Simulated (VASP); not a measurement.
Wanted: the native input for a VASP 6.6.1 run.

| Quantity | Value |
| --- | --- |
| Task | single point |
| Functional | PBE |
| Potentials or basis | VASP PAW PBE potentials, release 64 (Na_pv, Cl) |
| Cutoff | 520 eV |
| k mesh | 4 × 4 × 1 |
| Occupations | gaussian, width 0.1 eV |
| Spin | no spin polarisation |
| Dipole correction | no |
| Further INCAR settings | ALGO = Normal; EDIFF = 1e-06; NBANDS = 22 |

The structure of NaCl lies in POSCAR:

```
NaCl
1.0
   -4.0139770000      0.0000000000      0.0000000000
   -0.0212110000      4.1877490000      0.0000000000
    0.0000000000      0.0000000000    -14.8628920000
Na Cl
2 2
Direct
    0.7930196755      0.2590288960      0.8870205072
    0.2379759398      0.7320753942      0.7162702925
    0.2675140870      0.7411535410      0.9010709356
    0.7672525929      0.2676318471      0.7012304200
```

The cell was built by a generator and needn't be a form met in nature.

The input as run:

INCAR

```
SYSTEM = NaCl
ALGO     = Normal         ! electronic algorithm
EDIFF    = 1E-6           ! SCF threshold, eV
ENCUT    = 520            ! plane-wave cutoff, eV
GGA      = PE             ! functional
ISIF     = 2              ! what is computed and relaxed
ISMEAR   = 0              ! smearing method
LASPH    = .True.         ! aspherical terms in the spheres
LCHARG   = .True.         ! write CHGCAR
LELF     = .True.         ! ELF
LREAL    = .False.        ! projectors in reciprocal space
LVHAR    = .True.       
LWAVE    = .False.        ! write WAVECAR
NBANDS   = 22             ! bands
NELM     = 60             ! most SCF steps
PREC     = Accurate       ! precision mode
SIGMA    = 0.1            ! smearing width, eV
```

KPOINTS

```
k-points
0
Gamma
  4 4 1
  0 0 0
```

Potentials or basis: VASP PAW PBE potentials, release 64 (Na_pv, Cl).

Command:

```console
$ cat potpaw_PBE.64/Na_pv/POTCAR potpaw_PBE.64/Cl/POTCAR > POTCAR
$ mpirun -np 1 vasp_std > vasp.out
```

Results of the run:

```json
{
  "Largest force": "0.198 eV/Å",
  "Band gap on the k mesh": "4.84 eV, direct"
}
```

Wall time 110 s on 1 thread of AMD EPYC 7R43 64-Core Processor (Zen 3), on a shared host, peak memory 0.27 GiB.
